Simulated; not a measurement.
All numbers below come from DFT PBE, scalar-relativistic, plane waves, PAW. All cells share a 420 eV cutoff and Γ-centred k meshes spaced at most about 0.3 Å⁻¹ (about 0.25 or finer for metals, 2π included). No spin polarisation.

Each guess is relaxed in cell and atoms at zero pressure, on a coarse mesh first where it starts far from rest and then on a converged one. The steps can't lower the symmetry of the start, but it can rise. Energies are static (0 K, no zero-point motion).

Two unrelaxed guesses for ScGa3As2:

A.

```xyz
6
Lattice="3.8244 0.0000 0.0000 0.0000 3.8244 0.0000 0.0000 0.0000 8.4255" Properties=species:S:1:pos:R:3 pbc="T T T"
Sc    0.0000    0.0000    0.0000
Ga    0.0000    1.9122    3.2312
Ga    1.9122    0.0000    5.1943
Ga    1.9122    1.9122    0.0000
As    0.0000    1.9122    6.1633
As    1.9122    0.0000    2.2623
```

B.

```xyz
6
Lattice="4.5843 0.0000 0.0000 -2.2921 3.9701 0.0000 0.0000 0.0000 7.2711" Properties=species:S:1:pos:R:3 pbc="T T T"
Sc    0.0000    0.0000    0.0000
Ga    0.0000    2.6468    4.7336
Ga    2.2922    1.3234    2.5376
Ga    0.0000    0.0000    3.6356
As    0.0000    2.6468    1.8123
As    2.2922    1.3234    5.4588
```

Question: Which guess leads to the lower structure, and by how much?

Answer: B ends lower, by 36 meV/atom. A: P-4m2 at 20.5 Å³/atom → P-4m2 at 19.0 Å³/atom; B: P-3m1 at 22.1 Å³/atom → P-3m1 at 21.1 Å³/atom. Counting As atoms around Ga and Sc (those within 1.25 times the shortest such distance or 1.15 times the sum of covalent radii, 1.27 where that leaves under three; the shortest distance is added where it exceeds 1.18 times the sum of covalent radii; a slash parts the counts of unlike sites), the end of A has Sc 4, Ga 4 from 2.9 Å/1+4 and the end of B has Sc 6, Ga 3/6 from 3.9 Å. End of A. Conventional cell: a = 4.080 Å, c = 6.866 Å. Around Sc lie 8 Ga at 2.89–2.99 Å and 4 As at 2.93 Å; Ga on a site of symmetry 2mm has 1 As at 2.57 Å, 4 As at 2.89 Å, 2 Ga at 2.99 Å and 2 Sc at 2.99 Å; around As lie 1 Ga at 2.57 Å, 6 Ga at 2.89–2.93 Å and 2 Sc at 2.93 Å; 1 more site not described. End of B. Conventional cell: a = 3.915 Å, c = 9.530 Å. Sc is surrounded by 6 As at 2.78 Å, 6 Ga at 3.74 Å and 6 Sc at 3.92 Å; Ga on a site of symmetry 3m has 3 As at 2.64 Å and 3 Ga at 2.88 Å; As has 3 Ga at 2.64 Å and 3 Sc at 2.78 Å; 1 more site not described.

Ends held by symmetry can be saddle points.
